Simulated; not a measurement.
Band structure of AgI

```yaml
crystal:
  lattice:
    - [0.00000, 3.07888, 3.07888]
    - [3.07888, 0.00000, 3.07888]
    - [3.07888, 3.07888, 0.00000]
  atoms:
    - { symbol: Ag, position: [0.00000, 0.00000, 0.00000] }
    - { symbol: I, position: [0.50000, 0.50000, 0.50000] }
```

Atoms are numbered in the order listed.

The cell was built from the rocksalt type and relaxed in the same program, and has space group Fm-3m; it needn't be a known or the stable phase.

Spin–orbit coupling is left out, though it moves levels of the heavy atoms by tenths of an eV or more.

The calculation used an electronic-structure code, DFT, PBE, all-electron LAPW, scalar-relativistic.

Sampling and basis: a Γ-centred 11×11×11 k mesh, Fermi–Dirac smearing of 0.08 eV, basis error target 0.25 meV/atom, no spin polarisation.

Points in fractions of the reciprocal vectors of this cell: Γ (0, 0, 0), X (0.5, 0, 0.5), U (0.625, 0.25, 0.625), K (0.375, 0.375, 0.75), L (0.5, 0.5, 0.5), W (0.5, 0.25, 0.75). The path joins them by straight lines in the order Γ–X–U–K–Γ–L–W–X; legs that retrace an earlier one aren't tabulated. Energies are in eV from the top of the valence band.

Task: Is there a gap, and where are the band edges?

Result: 0.72 eV, indirect from L (0.5, 0.5, 0.5) to X (0.5, 0, 0.5).

Task: List the levels between -8 and 5.5 eV at the symmetry points.

Result: 
Γ: -3.13 (×2), -3.08 (×3), -1.29 (×3), 0.99
X: -3.85, -3.26, -3.02, -2.80 (×2), -2.64, -2.34 (×2), 0.72
U: -3.91, -3.77, -3.65, -2.93, -2.84, -2.55, -2.33, -1.24, 2.12
K: -3.91, -3.77, -3.65, -2.93, -2.84, -2.55, -2.33, -1.24, 2.12
L: -4.88, -3.98 (×2), -2.88 (×2), -2.56, 0.00 (×2), 3.42, 5.41 (×2)
W: -3.97, -3.65 (×2), -2.80, -2.73, -2.49 (×2), -1.88, 3.08

Kohn–Sham gaps of semilocal functionals usually fall short of measured ones.

Timing: the run behind this (2 atoms in its input) took 33 s (wall time) on one thread of Arm Neoverse V2, with a peak memory of 0.44 GiB. Command: `dft run input.yaml --threads 1 --pin off --max-ram 2048MiB --backend cpu --events-out ev --progress --plain --runs-dir out`. The host was shared, and the program was a development build.
